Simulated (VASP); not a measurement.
# ThN (F-43m) in VASP: notebook, part 2 of 2

VASP 6.6.1.

## 3. Single point, LDA

This run uses another cell than the first one, of 20.42 Å³/atom, 0.779 times its volume.

File INCAR:

```
SYSTEM = ThN
  PREC = Accurate
  ENCUT = 520
  EDIFF = 1E-7
  ISMEAR = 0
  SIGMA = 0.05
  LREAL = .False.
  LASPH = .True.
  NELM = 100
  ALGO = Normal
  ISIF = 2
  LWAVE = .False.
  LCHARG = .False.
  GGA = CA
  NBANDS = 16
```

File KPOINTS:

```
regular mesh
0
Gamma
  10 10 10
  0 0 0
```

File POSCAR:

```
ThN
1.0
    0.0000000000      2.7331895067      2.7331895067
    2.7331895067      0.0000000000      2.7331895067
    2.7331895067      2.7331895067      0.0000000000
Th N
1 1
Direct
    0.0000000000      0.0000000000      0.0000000000
    0.2500000000      0.2500000000      0.2500000000
```

Potentials or basis: VASP PAW LDA potentials, release 64 (Th, N).

Command:

```sh
cat potpaw_LDA.64/Th/POTCAR potpaw_LDA.64/N/POTCAR > POTCAR
mpirun -np 1 vasp_std > vasp.out
```

OUTCAR:

```text
SYSTEM = ThN
   PREC = Accurate
   ENCUT = 520
   EDIFF = 1E-7
   ISMEAR = 0
   LREAL = .False.
   LASPH = .True.
   NELM = 100
   ISIF = 2
   GGA = CA

 ion  position               nearest neighbor table
   1  0.000  0.000  0.000-   2 2.37   2 2.37   2 2.37   2 2.37
   2  0.250  0.250  0.250-   1 2.37   1 2.37   1 2.37   1 2.37

  LATTYP: Found a face centered cubic cell.
 ALAT       =     5.4663790134

  Lattice vectors:

 A1 = (   0.0000000000,   2.7331895067,   2.7331895067)
[... 643 lines left out ...]

------------------------ aborting loop because EDIFF is reached ----------------------------------------

  FORCE on cell =-STRESS in cart. coord.  units (eV):
  Direction    XX          YY          ZZ          XY          YZ          ZX
  --------------------------------------------------------------------------------------
  -------------------------------------------------------------------------------------
  Total        0.0223605      0.0223605      0.0223605     -0.0000000     -0.0000000      0.0000000
  in kB        0.8773080      0.8773080      0.8773080     -0.0000000     -0.0000000      0.0000000
  external PRESSURE =       0.8773080 kB  Pullay stress =       0.0000000 kB

 VOLUME and BASIS-vectors are now :
 -----------------------------------------------------------------------------
  energy-cutoff  :      520.00
  volume of cell :       40.84
      direct lattice vectors                 reciprocal lattice vectors
     0.000000000  2.733189507  2.733189507    -0.182936455  0.182936455  0.182936455
     2.733189507  0.000000000  2.733189507     0.182936455 -0.182936455  0.182936455
     2.733189507  2.733189507  0.000000000     0.182936455  0.182936455 -0.182936455

 POSITION                                       TOTAL-FORCE (eV/Angst)
 -----------------------------------------------------------------------------------
      0.00000      0.00000      0.00000         0.000000      0.000000      0.000000
      1.36659      1.36659      1.36659        -0.000000     -0.000000     -0.000000
 -----------------------------------------------------------------------------------
    total drift:                               -0.000000     -0.000000     -0.000000

  FREE ENERGIE OF THE ION-ELECTRON SYSTEM (eV)
  ---------------------------------------------------
  free  energy   TOTEN  =       -19.8497062013 eV

  energy  without entropy=      -19.8429019722  energy(sigma->0) =      -19.84630409
```

OSZICAR:

```text
N       E                     dE             d eps       ncg     rms          rms(c)
DAV:   1     0.136881805907E+03    0.13688E+03   -0.75304E+03  1504   0.100E+03
DAV:   2    -0.106635902783E+02   -0.14755E+03   -0.13876E+03  1976   0.227E+02
DAV:   3    -0.240463233050E+02   -0.13383E+02   -0.13064E+02  2120   0.777E+01
DAV:   4    -0.244745014070E+02   -0.42818E+00   -0.42725E+00  2280   0.124E+01
DAV:   5    -0.244843501842E+02   -0.98488E-02   -0.98469E-02  2160   0.141E+00    0.342E+01
DAV:   6    -0.201084825562E+02    0.43759E+01   -0.33572E+01  2032   0.315E+01    0.321E+01
DAV:   7    -0.198986405744E+02    0.20984E+00   -0.32980E+00  2168   0.118E+01    0.232E+01
DAV:   8    -0.199295850950E+02   -0.30945E-01   -0.10779E+00  1688   0.541E+00    0.563E+00
DAV:   9    -0.198500273183E+02    0.79558E-01   -0.53710E-01  1920   0.370E+00    0.478E-01
DAV:  10    -0.198497136049E+02    0.31371E-03   -0.23272E-02  1992   0.107E+00    0.952E-01
DAV:  11    -0.198497451719E+02   -0.31567E-04   -0.15208E-03  1912   0.280E-01    0.226E-01
DAV:  12    -0.198497063423E+02    0.38830E-04   -0.14785E-04  1936   0.800E-02    0.126E-01
DAV:  13    -0.198497064192E+02   -0.76933E-07   -0.18315E-05  1840   0.328E-02    0.261E-02
DAV:  14    -0.198497062493E+02    0.16991E-06   -0.38710E-06  2080   0.104E-02    0.724E-03
DAV:  15    -0.198497062013E+02    0.47995E-07   -0.40825E-07  1984   0.437E-03
   1 F= -.19849706E+02 E0= -.19846304E+02  d E =-.680423E-02
```

Run time: 25 s. Hardware: 1 thread of AMD EPYC 9R45 (Zen 5), shared host; peak memory 0.15 GiB.

Results:

* Free energy: -19.8497 eV
* Pressure: 0.1 GPa
* Band gap on the k mesh: none (metal or under the smearing width)

Caveat: spin-orbit coupling is left out, which moves the levels of the heavy elements.
